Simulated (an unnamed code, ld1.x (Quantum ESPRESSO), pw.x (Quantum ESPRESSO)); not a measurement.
# Equation-of-state test of one TM potential (boron (B))

- Element: boron
- Generator: ld1.x (Quantum ESPRESSO) 7.5
- Type: norm-conserving Troullier–Martins (Kleinman–Bylander form)
- Functional: PBE
- Relativity: scalar-relativistic
- Frozen core: [He]
- Valence charge: 3
- Reference configuration: 2s1.5 2p0 (charge +1.5)
- Partial waves: 2s (bound): rc 1.50 bohr; 2p (bound, empty): rc 1.85 bohr; 3d channel at 0.45 Ry: rc 1.65 bohr
- Local potential: all-electron potential smoothed inside 1.85 bohr (lloc = -2)
- Core correction: none

Atomic tests: cutoffs needed: 18 Ry and 50 Ry (the cutoffs (Ry, on a coarse ladder) from which the occupation-weighted sum of valence levels, in a spherical-Bessel basis at the reference potential, stays within 10 and 1 mRy of its value at 400 Ry); ghost test: no extra level below or beside the all-electron valence levels (s, p, d, f tested) (spherical-Bessel basis up to 400 Ry, 20 bohr box); largest excitation error: +198 meV (all-electron minus pseudo) for 2s0 2p3, out of 7 test configurations.

Crystal test: diamond B in pw.x 7.5, no spin, 11³ k-points, Fermi–Dirac smearing 0.01 Ry, cutoffs 60/240 Ry. The reference is all-electron LAPW (unnamed code) with the same functional, mesh and smearing; V0 and B0 come from Birch–Murnaghan fits to the pressures at five volumes. Errors are pseudo minus all-electron; Δ is the rms difference of the E(V) curves that follow from these fits, minima aligned, over ±6 % about the mean V0. Mesh and smearing are coarse, so the numbers serve the comparison and aren't converged zero-temperature values; the lattice is a test structure that the element need not adopt.

All-electron: a0 = 4.053 Å (V0 = 8.32 Å³/atom), B0 = 175.9 GPa.

**Question.** How far does the potential miss the all-electron equation of state?

**Answer.** mean pressure error (GPa): -3.26; a0 (Å): 4.027; a0 error (%): -0.63; B0 error (%): +0.5; Δ (meV/atom): 6.0. The largest radius (1.85 bohr) exceeds half the bond length (1.66 bohr), so the spheres overlap, which is one possible source of error among others. This is a poor potential for the solid.

| V (Å³/atom) | P all-electron (GPa) | P pseudo (GPa) |
| --- | --- | --- |
| 7.899 | 10.02 | 6.20 |
| 8.107 | 4.78 | 1.27 |
| 8.315 | 0.11 | -3.12 |
| 8.523 | -4.05 | -7.03 |
| 8.731 | -7.77 | -10.53 |

**Question.** At the middle volume, how do free energy and pressure move when the wave cutoff is lowered (ecutrho kept at four times it)?

**Answer.**

```tsv
cutoff (Ry)	shift of F (meV/atom)	shift of P (GPa)
27	+83.6	-6.07
36	+18.1	-0.15
48	+8.3	-0.24
```

The run at the middle volume (56 k-points, 7 iterations) took about 5.3 s on one core of a shared host (Neoverse-V1, 32 threads, 247 GiB, load 10).
